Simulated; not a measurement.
Method: DFT PBE, scalar-relativistic, plane waves, PAW. All cells share a 420 eV cutoff and Γ-centred k meshes spaced at most about 0.3 Å⁻¹ (about 0.25 or finer for metals, 2π included). No spin polarisation.

Temperature and zero-point effects are left out.

Two relaxed structures of YTaTe2I:

A. Space group Cmcm (No. 63), orthorhombic, a = 3.729 Å, b = 21.422 Å, c = 7.504 Å. Around Y lie 4 Te at 3.16 Å, 4 I at 3.37 Å and 2 Y at 3.73 Å; around Ta lie 6 Te at 2.82–2.84 Å; Te is surrounded by 3 Ta at 2.82–2.84 Å, 2 Y at 3.16 Å, 6 Te at 3.67–3.83 Å and 1 I at 3.77 Å; around I lie 4 Y at 3.37 Å, 4 I at 3.73–3.75 Å and 2 Te at 3.77 Å.

B. Space group P3m1 (No. 156), trigonal, a = 4.026 Å, c = 10.976 Å. Y is surrounded by 3 Te at 2.94 Å and 3 Te at 3.18 Å; around Ta lie 3 Te at 2.81 Å and 3 I at 2.97 Å; around Te on its first site lie 3 Ta at 2.81 Å, 3 Y at 3.18 Å and 1 I at 3.43 Å; around Te on its second site lie 3 Y at 2.94 Å; I is surrounded by 3 Ta at 2.97 Å and 1 Te at 3.43 Å.

Question: Which would you expect to be lower, and how large is the difference?

Answer: A is lower, by 74 meV/atom. A has space group Cmcm (No. 63), 30.0 Å³/atom and no gap on its mesh; B has space group P3m1 (No. 156), 30.8 Å³/atom and no gap. Counting I or Te atoms around Ta and Y (for each partner element, those within 1.25 times its shortest distance or 1.15 times the sum of covalent radii, where it is the nearest in units of that sum or under 1.3), A has Y 8, Ta 6 and B has Y 6, Ta 6. Both come from invented guesses.

No dispersion correction is applied, so the spacing and binding between layers, chains or molecules are poorly described (P3m1), and this can change margins and order among such cells. Spin–orbit coupling, which can matter for I, Ta and Te, is left out. A magnetic state wasn't ruled out in cells without spin, among them P3m1. Cells relaxed within their symmetry can be saddle points.
